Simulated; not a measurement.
The cell is a free-standing chair-type functionalised monolayer of CSnHF; cell and atoms were relaxed with r2SCAN. The sheet's in-plane cell has a = 3.605 Å, b = 3.605 Å (γ = 120.0°), and its outermost atoms lie 3.60 Å apart along the normal. C is surrounded by 1 H at 1.10 Å and 3 Sn at 2.17 Å; Sn is surrounded by 1 F at 1.90 Å and 3 C at 2.17 Å; H is surrounded by 1 C at 1.10 Å; F is surrounded by 1 Sn at 1.90 Å.

3 runs of the program on this cell differ in the functional (and in the settings that go with it). Levels are in eV from each run's valence top; v1 is the last filled band, c1 the first empty one.

Run A, mean stress -0.4 N/m (compression positive):

| point | v4 | v3 | v2 | v1 | c1 | c2 |
| --- | --- | --- | --- | --- | --- | --- |
| Γ | -2.68 | -2.68 | 0.00 | 0.00 | 2.85 | 4.51 |
| M | -3.45 | -2.99 | -2.82 | -1.45 | 4.60 | 5.76 |
| K | -4.29 | -3.45 | -2.68 | -2.53 | 6.61 | 7.35 |

Run B, mean stress -1.3 N/m (compression positive):

| point | v4 | v3 | v2 | v1 | c1 | c2 |
| --- | --- | --- | --- | --- | --- | --- |
| Γ | -2.05 | -2.05 | 0.00 | 0.00 | 1.92 | 3.81 |
| M | -3.06 | -2.46 | -2.21 | -1.22 | 3.57 | 4.52 |
| K | -3.93 | -3.09 | -2.06 | -1.99 | 5.25 | 6.17 |

Run C, mean stress -0.3 N/m (compression positive):

| point | v4 | v3 | v2 | v1 | c1 | c2 |
| --- | --- | --- | --- | --- | --- | --- |
| Γ | -3.02 | -3.02 | 0.00 | 0.00 | 3.54 | 4.86 |
| M | -3.67 | -3.30 | -3.11 | -1.52 | 5.34 | 6.45 |
| K | -4.48 | -3.67 | -2.98 | -2.80 | 7.32 | 8.03 |

Problem. Match the runs to LDA, r2SCANh, PBE0.

Solution. A is r2SCANh, B is LDA, C is PBE0. In order of the gap: LDA 1.92, r2SCANh 2.85, PBE0 3.54 eV.

Note: simulated data, non-magnetic, for a generated structure that need not be the stable one.

No spin-orbit coupling is included; it can move band edges with weight on the heavy atoms by tenths of an eV.

The stress of a hybrid is loosely converged in these runs.

The meshes of the hybrids are coarse, so their gaps aren't converged to the digits shown.

Wall times with 4 atoms in the input: LDA single point, 5.4 s; PBE band structure, 7.4 s; PBE relaxation, 26 s; r2SCAN relaxation, 33 s; PBE0 single point, 2.2 min; r2SCANh single point, 3.1 min. They ran on 4 threads of Arm Neoverse V2. Launch command: `dft run input.yaml --threads 4 --pin off --max-ram 5529MiB --backend cpu --events-out ev --progress --plain --runs-dir out`. The times give a sense of scale, and aren't a controlled comparison. The hosts were shared with other jobs. The program was a development build.
